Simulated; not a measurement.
# Energy ranking of Li4SiN2 structures

Theory: DFT PBE, scalar-relativistic, plane waves, PAW. Settings: cutoff 420 eV, Γ-centred meshes spaced at most about 0.3 Å⁻¹, and about 0.25 Å⁻¹ or finer for metals (2π included), Gaussian smearing. No spin polarisation.

Energies over the elements count from the elements' standard structures at the same level (N₂ as a molecule), with no fitted energy shifts.

All energies are static (0 K, no zero-point motion). Only the structures computed here compete, so a lower one can exist. For metals, differences of a few meV/atom aren't resolved. Kohn–Sham gaps at this level usually fall short of measured ones.

Invented guesses were relaxed alike, and ends that match in structure were merged. ΔE counts from the first row. Coordination counts Li or Si atoms around N (for each partner element, those within 1.25 times its shortest distance or 1.15 times the sum of covalent radii, where it is the nearest in units of that sum or under 1.3; a plus sign parts groups by distance over the sum of covalent radii; a slash parts the counts of unlike sites). The ends were matched against large subsets of the Crystallography Open Database and the Materials Project, so a missing match doesn't prove that a structure is unreported.

```
#                                        reached from  type and space group  atoms  Å³/atom  coordination  ΔE (meV/atom)  gap on mesh (eV)  in databases
1  a relaxed cell, shaken at random and relaxed again            Cm (No. 8)      7     13.1           N 6              0              0.77      no match
2  a relaxed cell, shaken at random and relaxed again            Cm (No. 8)      7     12.2         N 6/7             58              0.13      no match
3                                   Zr2FeS4 type (Cm)            Cm (No. 8)      7     14.0       N 6/6+1             80              0.00      no match
4                 a cell proposed by chemical analogy        R-3m (No. 166)      7      9.9           N 8            132              0.24      no match
5                                 LiCr2S4 type (C2/m)         C2/m (No. 12)      7     12.1           N 7            172              0.00      no match
6                 a cell proposed by chemical analogy         Imm2 (No. 44)      7     12.9           N 6            188              0.50      no match
7                 a cell proposed by chemical analogy    I4_1/amd (No. 141)     14     10.5           N 4            196              0.00      no match
```

The lowest: Space group Cm (No. 8), monoclinic, a = 9.432 Å, b = 3.849 Å, c = 6.009 Å, β = 122.6°. Li on its first site is surrounded by 2 N at 1.90–1.96 Å and 1 Si at 2.61 Å; around Li on its second site lie 2 N at 2.08–2.11 Å and 1 Si at 2.43 Å; Li on its third site has 3 N at 2.01–2.09 Å; Si has 2 N at 1.70–1.71 Å, 1 Li at 2.43 Å and 1 Li at 2.61 Å; around N on its first site lie 1 Si at 1.71 Å and 5 Li at 1.96–2.08 Å; 2 more sites not described. Its energy over the elements is −0.559 eV/atom. Whether it is stable depends on the other phases of the system, which aren't compared here. An observed structure of this formula, if there is one, may be missing.

```xyz
7
Lattice="4.7160 -1.9245 0.0000 4.7160 1.9245 0.0000 -3.2363 0.0000 5.0628" Properties=species:S:1:pos:R:3 pbc="T T T"
Li   -0.6455    0.0000    2.8446
Li    2.5702    0.0000    0.4268
Li    6.1067    0.0000    2.2661
Li    2.1370    0.0000    3.4857
Si    0.1403    0.0000    0.3513
N     1.0199    0.0000    1.8146
N    -2.1603    0.0000    3.9991
```

The second: Space group Cm (No. 8), monoclinic, a = 10.111 Å, b = 3.485 Å, c = 5.524 Å, β = 118.5°. Li on its first site is surrounded by 2 N at 1.96 Å, 3 Li at 2.30–2.32 Å, 1 N at 2.47 Å, 1 Si at 2.53 Å and 2 Li at 2.69 Å; Li on its second site has 3 N at 2.10–2.12 Å, 2 Li at 2.30 Å and 1 Li at 2.44 Å; Si is surrounded by 2 N at 1.69 Å and 3 Li at 2.53 Å; N on its first site has 1 Si at 1.69 Å, 2 Li at 1.96 Å, 2 Li at 2.11–2.12 Å and 2 Li at 2.37 Å; 3 more sites not described. Counting Li or Si atoms around N, the first has N 6 and the second has N 6/7. Cells relaxed within their symmetry can be saddle points. Some candidate types were left out of the draw beforehand, so a known form may be missing.
